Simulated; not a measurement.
Theory: DFT PBE, scalar-relativistic, plane waves, PAW. The final run on the 8-atom cell used 420 eV, a Γ-centred 6×6×2 mesh, 0.02 eV smearing and no spin polarisation.

The zero of energy is the elements' standard structures at the same level; no fitted shifts are applied.

Task: Suggest a trial structure for a tetragonal semiconductor with formula Mg3CdS4, with a gap near 2.5 eV, a formation energy near −1.24 eV/atom and a density near 2.73 g/cm³, in a cell of 8 atoms.

Result: Mg3CdS4, space group P-4m2 (No. 115). Mg on a site of symmetry -4m2 has 4 S at 2.47 Å; around Mg on a site of symmetry 2mm lie 4 S at 2.47 Å; Cd has 4 S at 2.56 Å; S on its first site is surrounded by 2 Mg at 2.47 Å and 2 Cd at 2.56 Å; 1 more site not described.

```yaml
crystal:
  lattice:
    - [4.07694, 0.00000, 0.00000]
    - [0.00000, 4.07694, 0.00000]
    - [0.00000, 0.00000, 11.45996]
  atoms:
    - { symbol: Mg, position: [0.00000, 0.00000, 0.00000] }
    - { symbol: Mg, position: [0.50000, 0.50000, 0.24442] }
    - { symbol: Mg, position: [0.50000, 0.50000, 0.75558] }
    - { symbol: Cd, position: [0.00000, 0.00000, 0.50000] }
    - { symbol: S, position: [0.50000, 0.00000, 0.36547] }
    - { symbol: S, position: [0.00000, 0.50000, 0.63453] }
    - { symbol: S, position: [0.50000, 0.00000, 0.87780] }
    - { symbol: S, position: [0.00000, 0.50000, 0.12220] }
```

| Item | Value |
| --- | --- |
| Volume per atom | 23.81 Å³ |
| Density | 2.73 g/cm³ |
| Formation energy | −1.235 eV/atom |
| Gap on the 6×6×2 mesh of the 8-atom cell | 2.53 eV |

It was reached by relaxing an invented guess, and it needn't be the stable form of this composition. The answer needn't be unique; the calculation gave this one.

Kohn–Sham gaps at this level usually fall short of measured ones. The reference form of S is held partly by dispersion forces, which this level lacks. A structure relaxed within its symmetry needn't be a true minimum.

Wall times with 8 atoms in the input, where recorded: PBE single point, 14 s; PBE cell relaxation (2 runs), 61 s to 1.7 min each. They ran on one thread of Intel Xeon at 2.5 GHz (Skylake/Cascade Lake). Launch command: `dft run input.yaml --threads 1 --pin off --max-ram 2560MiB --backend cpu --events-out ev --progress --plain --runs-dir out`. This isn't a like-for-like benchmark. The hosts were shared, so the times are rough. The program was a development build.
